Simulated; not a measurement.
LiTlSe2 as one 4-atom ordering (R3m) on the zincblende lattice, relaxed with r2SCAN, was run in a plane-wave code under altered settings. All numbers are computed, without spin polarisation but where a row says otherwise.

```yaml
crystal:
  lattice:
    - [2.13089, 1.23027, 6.94607]
    - [-2.13089, 1.23027, 6.94607]
    - [0.00000, -2.46054, 6.94607]
  atoms:
    - { symbol: Li, position: [0.01109, 0.01109, 0.01109] }
    - { symbol: Tl, position: [0.48926, 0.48926, 0.48926] }
    - { symbol: Se, position: [0.36714, 0.36714, 0.36714] }
    - { symbol: Se, position: [0.88251, 0.88251, 0.88251] }
```

The base run's other keys:
```yaml
kpoints:
  mp_grid: { grid: [4, 4, 4] }
hamiltonian:
  xc: hse06
scf:
  occupations: { method: fermi_dirac, width: 0.02 }
  n_extra_bands: 5
```

It takes 23 iterations with 2135 plane waves at 420 eV and 13 k points, and leaves a mean stress of -0.27 GPa. The gap over this mesh is 0.443 eV. It ran on 4 threads of Arm Neoverse N1, on a shared host.

Outcomes, with energy and stress as changes against the base:
```tsv
setting	outcome	ΔF (meV/atom)	Δ mean stress (GPa)	gap on the mesh (eV)	iterations	wall time
PBE hybrid, exx coeff 0.75, omega 0.2078 1/Å	converged	–	-2.9	2.308	34	86 s
PBE hybrid, exx coeff 0.75, omega 0.3 1/Å	converged	–	-2.4	1.721	29	80 s
scf.convergence.dr2_threshold: 1e-12	converged	0.0	0.0	0.444	32	73 s
```
A dash marks a value that wasn't obtained or can't be compared. Stress is positive in compression. The base took 71 s.

- PBE hybrid, exx coeff 0.75, omega 0.2078 1/Å. That is 75 % exact exchange, screened with ω = 0.2078 1/Å, against HSE06's 25 % screened at 0.208 1/Å. The mean stress moves by -2.9 GPa and the gap on the mesh by +1.864 eV (to 2.308). Totals of different functionals aren't comparable.
- PBE hybrid, exx coeff 0.75, omega 0.3 1/Å. That is 75 % exact exchange, screened with ω = 0.3 1/Å, against HSE06's 25 % screened at 0.208 1/Å. The mean stress moves by -2.4 GPa and the gap on the mesh by +1.277 eV (to 1.721). Totals of different functionals aren't comparable.

Within 1 meV an atom, 0.1 GPa and 0.005 eV of the base stay: scf.convergence.dr2_threshold: 1e-12.

Spin-orbit coupling is left out; in compounds of Pb, Bi, Tl or Hg it can lower a gap by up to about 1 eV, split its edges or invert the bands.

The program warns that its thresholds are loose for a hybrid's stress.
